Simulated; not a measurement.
The calculation used DFT PBE, scalar-relativistic, plane waves, PAW. All cells share a 420 eV cutoff and Γ-centred k meshes spaced about 0.3 Å⁻¹ or finer (0.25 for metals, 2π included). No spin polarisation.

A search over trial structures of Sb2Os gave this relaxed cell.

```yaml
crystal:
  lattice:
    - [0.00000, 3.22232, 3.22232]
    - [3.22232, 0.00000, 3.22232]
    - [3.22232, 3.22232, 0.00000]
  atoms:
    - { symbol: Sb, position: [0.25000, 0.25000, 0.25000] }
    - { symbol: Sb, position: [0.75000, 0.75000, 0.75000] }
    - { symbol: Os, position: [0.00000, 0.00000, 0.00000] }
```

Problem. Does it survive phonon and random-displacement tests?

Solution. As far as tested, yes. The phonons on a 2×2×2 q mesh of the computed 3-atom cell show no imaginary mode. (Phonon run: 10×10×10 k mesh, Gaussian smearing of 0.10 eV.) After random moves of the atoms it relaxes back. The optical modes at Γ run from 143 to 158 cm⁻¹, and the highest mode on the mesh lies at 188 cm⁻¹. The cell is of the anti-fluorite type. Sb is surrounded by 4 Os at 2.79 Å and 6 Sb at 3.22 Å; Os has 8 Sb at 2.79 Å.

Spin–orbit coupling, which can matter for Os and Sb, is left out. Phonons of metals hang on the k mesh and the smearing.

Wall-clock times, where recorded: PBE cell relaxation (3 atoms), 19 s on one thread; PBE phonon run, 1.8 min on 3 threads. They ran on Arm Neoverse V2. The times give a sense of scale, and aren't a controlled comparison. The hosts were shared, and the program was a development build.
